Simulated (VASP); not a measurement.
# Results of a VASP single-point calculation on K2S (strained antifluorite)

POSCAR

```
S  K
 1.0000000000000000
     0.0000000000000000    3.7949555038999998    3.6400545432999998
     3.7949555038999998    0.0000000000000000    3.6400545432999998
     3.7949555038999998    3.7949555038999998    0.0000000000000000
 S   K
   1   2
Cartesian
  0.0000000000000000  0.0000000000000000  0.0000000000000000
  1.8974777519499999  1.8974777519499999  1.8200272716499997
  5.6924332558500010  5.6924332558500010  5.4600818149499997
```

- gap between bands v and c: 2.27 eV
- least direct gap: 2.43 eV

Band v is the last that the valence electrons fill when counted band by band, and c is the next. Levels in eV from the top of v:

```csv
point,v−1,v,c,c+1
Γ,-0.21,-0.17,2.27,5.34
X,-0.02,0.00,3.45,5.24
K,-0.25,-0.07,3.71,5.24
L,-0.11,-0.05,4.63,4.83
W,-0.36,-0.06,3.67,5.52
```

Problem. Which of these levels of theory gave these results?
A. LDA
B. PBE0
C. PBE
D. PBEsol
E. HSE06
F. PBE with spin–orbit coupling
G. r²SCAN

Solution. C.

The INCAR was:

```
EDIFF = 1E-7
LCHARG = .FALSE.
IBRION = -1
ISIF = 2
ISMEAR = -1
GGA = PE
NBANDS = 19
NSW = 0
LREAL = .FALSE.
SIGMA = 0.02
ENCUT = 520
LASPH = .TRUE.
NELM = 120
LWAVE = .FALSE.
PREC = Accurate
```

Timing: the PBE single point behind this (3 atoms in its input) took 35 s (wall time) on one MPI rank of Intel Xeon 6975P-C. Launch command: `mpirun -np 1 vasp_std`. The host was shared with other jobs.
